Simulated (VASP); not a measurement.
Pd (an interface model), 5 atoms in the cell. The cell holds a interface, 5 atoms: a = 2.785 Å, b = 2.785 Å, c = 11.370 Å, α = 90.00°, β = 90.00°, γ = 120.00°. The cell was built by a generator and needn't be a form met in nature.

* Program: VASP 6.6.1
* Task: relaxation of cell and atoms
* Functional: PBE
* Potentials or basis: VASP PAW PBE potentials, release 64 (Pd)
* Cutoff: 520 eV
* k mesh: 19 × 19 × 7
* Occupations: methfessel-paxton, width 0.1 eV
* Spin: no spin polarisation
* Dipole correction: no
* Further INCAR settings: ALGO = Normal; EDIFF = 1e-06; IBRION = 2; EDIFFG = -0.01; NSW = 90; ISIF = 3

Potentials or basis: VASP PAW PBE potentials, release 64 (Pd).

Run with:

```console
$ cat potpaw_PBE.64/Pd/POTCAR > POTCAR
$ mpirun -np 2 vasp_std > vasp.out
```

Hardware: 2 MPI ranks on Intel(R) Xeon(R) Platinum 8488C (Sapphire Rapids), with other jobs on the host.

Problem. How long does it take, and how much memory?

Solution. It took 13 min on 2 MPI ranks on Intel(R) Xeon(R) Platinum 8488C (Sapphire Rapids) (shared host), peak memory 0.52 GiB a rank. Counts: scf iterations 47, k points 250, ion steps 5.
